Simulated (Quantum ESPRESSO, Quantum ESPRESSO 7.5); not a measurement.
# Terminations of C(111) and their dipole steps

Wanted: dipole steps of C(111) along a row of terminations.

Program: Quantum ESPRESSO 7.5. Level of theory: plane-wave DFT, PBE, GBRV ultrasoft pseudopotentials. Results are calculated unless marked as measured.

## Step 1: Starting point

The cell holds 12 atoms: 2 H and 10 C. Its edges and angles: a = 2.524 Å, b = 2.524 Å, c = 26.960 Å, α = 90.0°, β = 90.0°, γ = 120.0°. It derives from C. Vacuum lies along c.

## Step 2: Relaxation with pw.x, H on top

Unlike faces make a slab polar, so all members relax under open boundaries (ESM, bc1), which keep the symmetry; one bilayer in the middle is held.

Contents of H.relax.in:

```
&control
  prefix = 'H.relax'
  outdir = './out'
  pseudo_dir = './pseudo'
  nstep = 40
  forc_conv_thr = 0.001
  calculation = 'relax'
/
&system
  ibrav = 0
  nat = 12
  ntyp = 2
  ecutwfc = 40
  ecutrho = 200
  occupations = 'smearing'
  smearing = 'fd'
  degauss = 0.002
  assume_isolated = 'esm'
  esm_bc = 'bc1'
  nbnd = 25
/
&electrons
  conv_thr = 1e-07
  mixing_beta = 0.4
  electron_maxstep = 120
  mixing_mode = 'plain'
/
&ions
/
ATOMIC_SPECIES
  H   1.0080  h_pbe_v1.4.uspp.F.UPF
  C   12.0110  c_pbe_v1.2.uspp.F.UPF
CELL_PARAMETERS angstrom
  2.52437120883597 0.00000000000000 0.00000000000000
  -1.26218560441799 2.18616959543399 0.00000000000000
  0.00000000000000 0.00000000000000 26.95984695927960
ATOMIC_POSITIONS crystal
  H   0.000000000000 0.000000000000 -0.203262410499
  C   0.000000000000 0.000000000000 -0.162460991943
  C   0.333333333333 0.666666666667 -0.143347934067
  C   0.333333333333 0.666666666667 -0.086008760440
  C   0.666666666667 0.333333333333 -0.066895702565
  C   0.666666666667 0.333333333333 -0.009556528938 0 0 0
  C   0.000000000000 0.000000000000 0.009556528938 0 0 0
  C   0.000000000000 0.000000000000 0.066895702565
  C   0.333333333333 0.666666666667 0.086008760440
  C   0.333333333333 0.666666666667 0.143347934067
  C   0.666666666667 0.333333333333 0.162460991943
  H   0.666666666667 0.333333333333 0.203262410499
K_POINTS automatic
  9 9 1 0 0 0
```

Launch:

```sh
OMP_NUM_THREADS=1 mpirun -n 4 pw.x -nk 4 -in H.relax.in > H.relax.out
```

Output:

```text
Program PWSCF v.7.5 starts
[citation notice left out]

     Parallel version (MPI & OpenMP), running on       4 processor cores
     Number of MPI processes:                 4
     Threads/MPI process:                     1

     MPI processes distributed on     1 nodes
[...]
Current dimensions of program PWSCF are:
     Max number of different atomic species (ntypx) = 10
     Max number of k-points (npk) =  40000
     Max angular momentum in pseudopotentials (lmaxx) =  4
     Message from routine setup:
     using ibrav=0 with symmetry is DISCOURAGED, use correct ibrav instead

     K-points division:     npool     =       4
     Subspace diagonalization in iterative solution of the eigenvalue problem:
     a serial algorithm will be used

     G-vector sticks info
     --------------------
     sticks:   dense  smooth     PW     G-vecs:    dense   smooth      PW
     Sum         313     253     85                48037    34561    6441

     Using Slab Decomposition

     bravais-lattice index     =            0
     lattice parameter (alat)  =       4.7704  a.u.
     unit-cell volume          =    1004.0402 (a.u.)^3
     number of atoms/cell      =           12
     number of atomic types    =            2
     number of electrons       =        42.00
     number of Kohn-Sham states=           25
     kinetic-energy cutoff     =      40.0000  Ry
     charge density cutoff     =     200.0000  Ry
     scf convergence threshold =      1.0E-07
     mixing beta               =       0.4000
     number of iterations used =            8  plain     mixing
     energy convergence thresh.=      1.0E-04
     force convergence thresh. =      1.0E-03
     Exchange-correlation= SLA  PW   PBE  PBE
                           (   1   4   3   4   0   0   0)
     nstep                     =           40

     Effective Screening Medium Method
     =================================
     Boundary Conditions: Vacuum-Slab-Vacuum
     total charge in unit cell        =   0.0000
     grid points for fit at edges     =        4

     celldm(1)=   4.770370  celldm(2)=   0.000000  celldm(3)=   0.000000
     celldm(4)=   0.000000  celldm(5)=   0.000000  celldm(6)=   0.000000

     crystal axes: (cart. coord. in units of alat)
               a(1) = (   1.000000   0.000000   0.000000 )
               a(2) = (  -0.500000   0.866025   0.000000 )
               a(3) = (   0.000000   0.000000  10.679827 )

     reciprocal axes: (cart. coord. in units 2 pi/alat)
               b(1) = (  1.000000  0.577350 -0.000000 )
               b(2) = (  0.000000  1.154701  0.000000 )
               b(3) = (  0.000000 -0.000000  0.093634 )

     PseudoPot. # 1 for H  read from file:
     ./pseudo/h_pbe_v1.4.uspp.F.UPF
     Pseudo is Ultrasoft, Zval =  1.0
     Generated by new atomic code, or converted to UPF format
     Using radial grid of  615 points,  2 beta functions with:
                l(1) =   0
                l(2) =   0
     Q(r) pseudized with  8 coefficients,  rinner =    0.700

     PseudoPot. # 2 for C  read from file:
     ./pseudo/c_pbe_v1.2.uspp.F.UPF
     Pseudo is Ultrasoft + core correction, Zval =  4.0
     Generated by new atomic code, or converted to UPF format
     Using radial grid of  721 points,  4 beta functions with:
                l(1) =   0
                l(2) =   0
                l(3) =   1
                l(4) =   1
     Q(r) pseudized with  8 coefficients,  rinner =    1.100   1.100   1.100

     atomic species   valence    mass     pseudopotential
     H                 1.00     1.00800     H ( 1.00)
     C                 4.00    12.01100     C ( 1.00)

     12 Sym. Ops., with inversion, found ( 6 have fractional translation)

   Cartesian axes

     site n.     atom                  positions (alat units)
         1        H      tau(   1) = (   0.0000000   0.0000000  -2.1708073  )
         2        C      tau(   2) = (   0.0000000   0.0000000  -1.7350552  )
         3        C      tau(   3) = (  -0.0000000   0.5773503  -1.5309311  )
         4        C      tau(   4) = (  -0.0000000   0.5773503  -0.9185587  )
         5        C      tau(   5) = (   0.5000000   0.2886751  -0.7144345  )
         6        C      tau(   6) = (   0.5000000   0.2886751  -0.1020621  )
         7        C      tau(   7) = (   0.0000000   0.0000000   0.1020621  )
         8        C      tau(   8) = (   0.0000000   0.0000000   0.7144345  )
         9        C      tau(   9) = (  -0.0000000   0.5773503   0.9185587  )
        10        C      tau(  10) = (  -0.0000000   0.5773503   1.5309311  )
        11        C      tau(  11) = (   0.5000000   0.2886751   1.7350552  )
        12        H      tau(  12) = (   0.5000000   0.2886751   2.1708073  )

     number of k points=    12  Fermi-Dirac smearing, width (Ry)=  0.0020
                       cart. coord. in units 2pi/alat
        k(    1) = (   0.0000000   0.0000000   0.0000000), wk =   0.0246914
        k(    2) = (   0.0000000   0.1283001   0.0000000), wk =   0.1481481
        k(    3) = (   0.0000000   0.2566001   0.0000000), wk =   0.1481481
        k(    4) = (   0.0000000   0.3849002   0.0000000), wk =   0.1481481
        k(    5) = (   0.0000000   0.5132002   0.0000000), wk =   0.1481481
        k(    6) = (   0.1111111   0.1924501   0.0000000), wk =   0.1481481
        k(    7) = (   0.1111111   0.3207501   0.0000000), wk =   0.2962963
        k(    8) = (   0.1111111   0.4490502   0.0000000), wk =   0.2962963
        k(    9) = (   0.1111111   0.5773503   0.0000000), wk =   0.1481481
        k(   10) = (   0.2222222   0.3849002   0.0000000), wk =   0.1481481
        k(   11) = (   0.2222222   0.5132002   0.0000000), wk =   0.2962963
        k(   12) = (   0.3333333   0.5773503   0.0000000), wk =   0.0493827

     Dense  grid:    48037 G-vectors     FFT dimensions: (  24,  24, 240)

     Smooth grid:    34561 G-vectors     FFT dimensions: (  24,  24, 216)

     Estimated max dynamical RAM per process >      56.91 MB

     Estimated total dynamical RAM >     192.44 MB

     Initial potential from superposition of free atoms

     starting charge      41.9996, renormalised to      42.0000

     negative rho (up, down):  4.203E-04 0.000E+00
     Starting wfcs are   42 randomized atomic wfcs

     total cpu time spent up to now is        0.8 secs

     per-process dynamical memory:    43.0 Mb

     Self-consistent Calculation

     iteration #  1     ecut=    40.00 Ry     beta= 0.40
     Davidson diagonalization with overlap
     ethr =  1.00E-02,  avg # of iterations =  4.2

     negative rho (up, down):  3.518E-06 0.000E+00

[...]
Energy error            =      1.1E-03 Ry
     Gradient error          =      3.1E-03 Ry/Bohr

     number of scf cycles    =   3
     number of bfgs steps    =   2

     energy             old  =    -117.1859540723 Ry
     energy             new  =    -117.1870201937 Ry

     CASE: energy            _new < energy            _old

     new trust radius        =       0.0031203125 bohr
     new conv_thr            =       0.0000000031 Ry

ATOMIC_POSITIONS (crystal)
H                0.0000000000        0.0000000000       -0.2032442097
C                0.0000000000        0.0000000000       -0.1619146391
C                0.3333333333        0.6666666667       -0.1437883734
C                0.3333333333        0.6666666667       -0.0860835070
C                0.6666666667        0.3333333333       -0.0669713628
C                0.6666666667        0.3333333333       -0.0095565289    0   0   0
C                0.0000000000        0.0000000000        0.0095565289    0   0   0
C               -0.0000000000       -0.0000000000        0.0669713628
C                0.3333333333        0.6666666667        0.0860835070
C                0.3333333333        0.6666666667        0.1437883734
C                0.6666666667        0.3333333333        0.1619146391
H                0.6666666667        0.3333333333        0.2032442097

[...]
NEW-OLD atomic charge density approx. for the potential

     negative rho (up, down):  1.732E-04 0.000E+00

     total cpu time spent up to now is       60.9 secs

     per-process dynamical memory:    46.9 Mb

[...]
!    total energy              =    -117.18704141 Ry
[...]
Total force =     0.002813     Total SCF correction =     0.000064
[...]
number of bfgs steps    =   3
[...]
energy             new  =    -117.1870414129 Ry
[...]
new trust radius        =       0.0032661504 bohr
[...]
Self-consistent Calculation

     iteration #  1     ecut=    40.00 Ry     beta= 0.40
     Davidson diagonalization with overlap
     ethr =  1.00E-06,  avg # of iterations =  2.0

     Threshold (ethr) on eigenvalues was too large:
     Diagonalizing with lowered threshold

     Davidson diagonalization with overlap
     ethr =  4.64E-08,  avg # of iterations =  6.8

     negative rho (up, down):  1.734E-04 0.000E+00

     total cpu time spent up to now is       75.2 secs

     total energy              =    -117.18704869 Ry
     estimated scf accuracy    <       0.00000267 Ry

[...]
iteration # 15     ecut=    40.00 Ry     beta= 0.40
[...]
negative rho (up, down):  1.737E-04 0.000E+00

[...]
End of self-consistent calculation

          k = 0.0000 0.0000 0.0000 (  4291 PWs)   bands (ev):

   -24.5326 -23.8920 -22.8510 -21.4541 -19.9031 -16.0586 -14.2214 -11.7786
    -9.0999  -6.5224  -5.9918  -5.9918  -5.5985  -5.5985  -4.9965  -4.9965
    -4.4098  -4.2636  -4.2636  -3.6192  -3.6192  -0.8735  -0.8049  -0.0078
     0.7240

          k = 0.0000 0.1283 0.0000 (  4293 PWs)   bands (ev):

   -24.2304 -23.5919 -22.5551 -21.1651 -19.6252 -15.7861 -13.9726 -11.5728
    -8.9708  -7.4257  -7.0032  -6.6329  -6.5763  -6.2217  -6.1899  -5.5496
    -5.5196  -4.8911  -4.7234  -4.4879  -4.0416  -0.5632  -0.5407   0.3321
     1.0812

          k = 0.0000 0.2566 0.0000 (  4266 PWs)   bands (ev):

   -23.3298 -22.6983 -21.6751 -20.3074 -18.8019 -15.0244 -13.2980 -11.1209
   -10.3374  -9.9446  -9.1355  -8.6037  -8.1620  -7.8212  -7.3459  -7.3339
    -6.5958  -6.5158  -5.7277  -5.0920  -4.9951   0.2603   0.2927   1.4083
     1.6877

          k = 0.0000 0.3849 0.0000 (  4286 PWs)   bands (ev):

   -21.8546 -21.2382 -20.2449 -18.9274 -17.4944 -14.4117 -13.7377 -12.9646
   -12.4222 -11.7306 -11.0647 -10.4361  -9.5968  -8.8230  -8.4388  -8.3172
    -7.5492  -7.0331  -6.6475  -5.9056  -5.8892   1.0586   1.4893   1.8898
     2.3646

          k = 0.0000 0.5132 0.0000 (  4312 PWs)   bands (ev):

   -19.8923 -19.3383 -18.5193 -17.6332 -16.7021 -16.0153 -15.4602 -15.1091
   -14.2533 -13.0235 -11.4272 -10.3905  -9.7782  -9.3675  -9.0836  -8.8548
    -8.0757  -7.5816  -7.1612  -6.4556  -6.3928   1.3241   2.0027   2.2012
     2.8849

          k = 0.1111 0.1925 0.0000 (  4259 PWs)   bands (ev):

   -23.6289 -22.9950 -21.9670 -20.5916 -19.0742 -15.2652 -13.5049 -11.2128
    -9.0653  -9.0366  -8.5763  -8.4835  -7.8427  -7.3294  -7.3091  -6.6379
    -6.4241  -6.2097  -5.7250  -5.4599  -4.5165   0.0312   0.0329   1.0564
     1.7739

[...]
the Fermi energy is    -2.7409 ev

!    total energy              =    -117.18705078 Ry
     estimated scf accuracy    <          9.8E-10 Ry
     smearing contrib. (-TS)   =      -0.00000000 Ry
     internal energy E=F+TS    =    -117.18705078 Ry

     The total energy is F=E-TS. E is the sum of the following terms:
     one-electron contribution =    7685.62908230 Ry
     hartree contribution      =   -3837.37004586 Ry
     xc contribution           =     -38.22621262 Ry
     ewald contribution        =   -3927.21987460 Ry

     convergence has been achieved in  15 iterations

     negative rho (up, down):  1.737E-04 0.000E+00

     Forces acting on atoms (cartesian axes, Ry/au):

     atom    1 type  1   force =     0.00000000   -0.00000000    0.00009839
     atom    2 type  2   force =     0.00000000    0.00000000    0.00087982
     atom    3 type  2   force =     0.00000000    0.00000000    0.00023931
     atom    4 type  2   force =     0.00000000    0.00000000    0.00014237
     atom    5 type  2   force =    -0.00000000    0.00000000    0.00029398
     atom    6 type  2   force =     0.00000000    0.00000000   -0.00084302
     atom    7 type  2   force =     0.00000000    0.00000000    0.00084302
     atom    8 type  2   force =    -0.00000000    0.00000000   -0.00029398
     atom    9 type  2   force =     0.00000000    0.00000000   -0.00014237
     atom   10 type  2   force =     0.00000000   -0.00000000   -0.00023931
     atom   11 type  2   force =     0.00000000    0.00000000   -0.00087982
     atom   12 type  1   force =     0.00000000    0.00000000   -0.00009839

     Total force =     0.001377     Total SCF correction =     0.000095
     Energy error            =      9.4E-06 Ry
     Gradient error          =      8.8E-04 Ry/Bohr

     bfgs converged in   5 scf cycles and   4 bfgs steps
     (criteria: energy <  1.0E-04 Ry, force <  1.0E-03 Ry/Bohr)

     End of BFGS Geometry Optimization

     Final energy             =    -117.1870507811 Ry

     File ./out/H.relax.bfgs deleted, as requested
Begin final coordinates

ATOMIC_POSITIONS (crystal)
H                0.0000000000        0.0000000000       -0.2031801006
C                0.0000000000        0.0000000000       -0.1618862677
C                0.3333333333        0.6666666667       -0.1437863534
C                0.3333333333        0.6666666667       -0.0861152387
C                0.6666666667        0.3333333333       -0.0670115084
C                0.6666666667        0.3333333333       -0.0095565289    0   0   0
C                0.0000000000        0.0000000000        0.0095565289    0   0   0
C                0.0000000000        0.0000000000        0.0670115084
C                0.3333333333        0.6666666667        0.0861152387
C                0.3333333333        0.6666666667        0.1437863534
C                0.6666666667        0.3333333333        0.1618862677
H                0.6666666667        0.3333333333        0.2031801006
End final coordinates

[...]
=------------------------------------------------------------------------------=
   JOB DONE.
=------------------------------------------------------------------------------=
[...]
```

Wall time 90 s (4 MPI ranks of Arm Neoverse V1, shared host); peak memory 0.36 GiB; 6 min of CPU time.

The steps of the relaxation:

```csv
step,energy less that of the first step (eV),largest force (eV/Å)
1,0.0000,1.1922
2,-0.0133,0.8265
3,-0.0278,0.0809
4,-0.0281,0.0331
5,-0.0282,0.0226
```

The atoms that moved most (Å):

```csv
atom,dx,dy,dz,length
C2,0.000,0.000,0.015,0.015
C11,0.000,0.000,-0.015,0.015
C10,0.000,0.000,0.012,0.012
C3,0.000,0.000,-0.012,0.012
```

The relaxed structure:

```cif
data_structure
_symmetry_space_group_name_H-M 'P 1'
_symmetry_Int_Tables_number 1
_cell_length_a 2.5244
_cell_length_b 2.5244
_cell_length_c 26.9598
_cell_angle_alpha 90.000
_cell_angle_beta 90.000
_cell_angle_gamma 120.000
_cell_volume 148.78
loop_
_atom_site_label
_atom_site_type_symbol
_atom_site_fract_x
_atom_site_fract_y
_atom_site_fract_z
_atom_site_occupancy
H1 H 0.00000 0.00000 0.79682 1
C2 C 0.00000 0.00000 0.83811 1
C3 C 0.33333 0.66667 0.85621 1
C4 C 0.33333 0.66667 0.91388 1
C5 C 0.66667 0.33333 0.93299 1
C6 C 0.66667 0.33333 0.99044 1
C7 C 0.00000 0.00000 0.00956 1
C8 C 0.00000 0.00000 0.06701 1
C9 C 0.33333 0.66667 0.08612 1
C10 C 0.33333 0.66667 0.14379 1
C11 C 0.66667 0.33333 0.16189 1
H12 H 0.66667 0.33333 0.20318 1
```

The relaxation lowers the energy by 2 meV an atom. On the free atoms the largest force ends at 0.023 eV/Å.

This step gave:

```
free energy                                                    : -1594.4111 eV
Fermi energy                                                   : -2.741 eV
vacuum line at the lower end of the cell, over the Fermi level : 2.741 eV
vacuum line at the upper end of the cell, over the Fermi level : 2.741 eV
```

The potential energy, planar mean oscillates, so the rows of the table below give means over windows of 2.14 Å about each position, cut where the curve ends. Its maxima inside the range that stand out by 2 % of the span (Å: eV): -3.1: -2.09, -1.0: -2.06, 1.0: -2.06, 3.1: -2.09. Its minima: -4.2: -21.2, -2.0: -20.6, 0.0: -20.7, 2.0: -20.6, 4.2: -21.2.

Electrostatic potential energy of an electron; zero at the Fermi level. Table of potential energy, planar mean by z; means over each step:

z (Å), potential energy, planar mean (eV) and a bar from the least value:
```
   -12.41        2.7 ##############################
   -10.27        2.7 ##############################
    -8.13        2.7 ##############################
    -5.99        0.8 ##########################
    -3.85      -11.2 #
    -1.71      -11.3 
     0.43      -11.4 
     2.57      -11.5 
     4.71       -9.6 ####
     6.85        2.4 #############################
     8.99        2.7 ##############################
    11.13        2.7 ##############################
    13.27        2.7 ##############################
```

The vacuum levels are read from the outermost 0.7 Å of the cell on either side.

(Part 1 of 9 ends here.)

[Logs are printed without paths, hosts, clocks, repeated set-up lines and the standing remarks that a program may print on its own settings, such as how far it seeks lower states.]

[Hosts, paths, dates, database ids (printed as entryN), source tags and the programs' standing remarks are cut or masked in the printed files.]

[Maps of the electrostatic potential energy from the unnamed code leave out the sawtooth potential of an applied field or a dipole correction, so their vacuum need not be flat; planar profiles and work functions include it.]
